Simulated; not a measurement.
An input (plane waves, PAW) for ZrP, relaxed from a wurtzite start to space group P6_3/mmc (read at 0.02 Å) that has something wrong with it:

```yaml
crystal:
  lattice:
    - [4.468253295796, 0.0, 0.0]
    - [-2.234126647898, 3.869620864703, 0.0]
    - [0.0, 0.0, 5.206106784]
  atoms:
    - { symbol: Zr, position: [0.6666666666667, 0.3333333333333, 0.0626] }
    - { symbol: Zr, position: [0.3333333333333, 0.6666666666667, 0.5626] }
    - { symbol: P, position: [0.6666666666667, 0.3333333333333, 0.5626] }
    - { symbol: P, position: [0.3333333333333, 0.6666666666667, 0.0626] }
basis:
  ecutwfc: 420
  ecutrho_ratio: 4
kpoints:
  mp_grid: { grid: [10, 10, 8] }
hamiltonian:
  xc: pbe
scf:
  occupations: { method: gaussian, width: 0.05 }
  max_iter: 3
output:
  forces: true
  stress: true
```

Launched as:
```sh
dft run input.yaml --threads 2 --pin off --max-ram 2662MiB --backend cpu --events-out ev --progress --plain --runs-dir out
```

Problem. What is wrong with it?

Solution. Too few SCF iterations. Against the sound input: scf.max_iter: 3.

What the program printed:

```
SCF iter   1: F=—  HF=-9883.536510 eV  |F-HF|=—  |Δ(HF+E_count)|=         —  Δρ=3.17e-3  dr2=7.05e-3
SCF iter   2: F=—  HF=-9883.536338 eV  |F-HF|=—  |Δ(HF+E_count)|=   1.72e-4  Δρ=1.76e-3  dr2=2.39e-3
SCF iter   3: F=—  HF=-9883.536448 eV  |F-HF|=—  |Δ(HF+E_count)|=   1.10e-4  Δρ=2.50e-4  dr2=6.46e-5
```

```
Error: did not converge after 3 iterations: dr2 = 6.46e-5 (threshold 1.00e-7), under the density mixer `msr1`, which `scf.mixing.algorithm: auto` chose by the deck's other keys (type `scf.mixing.algorithm: msr1` to keep it); raise `scf.max_iter`, which need not help a stalled SCF, or adjust the mixing (`scf.mixing`) or, under a smearing, its width (`scf.occupations.width`, in either direction: another width is another result); this SCF holds its density and magnetisation to the symmetry operations that it keeps, and cannot end on a state that breaks one of them: if the state sought breaks one, re-run with `crystal.symmetry.detect: false`, without `crystal.symmetry.time_reversal: true`, on a non-collinear deck whose state breaks time reversal, with `crystal.symmetry.time_reversal: false` beside it (there exact exchange or a DFT+U term alone can polarise the run; a magnetic state wants starting …
```

The run ended without convergence. Run time: 2.4 s on 2 threads of Arm Neoverse V2 (shared host), peak memory 0.38 GiB. The run before the change (PBE, 420 eV, 10×10×8 mesh) gave:

```tsv
run	P (GPa)	gap on the mesh (eV)	cell moment (μB)	largest force component (eV/Å)
sound	0.0	metal	–	0.000
```

This is a trial structure; measured cells of the compound in the Crystallography Open Database are in space group Fm-3m (rock salt).
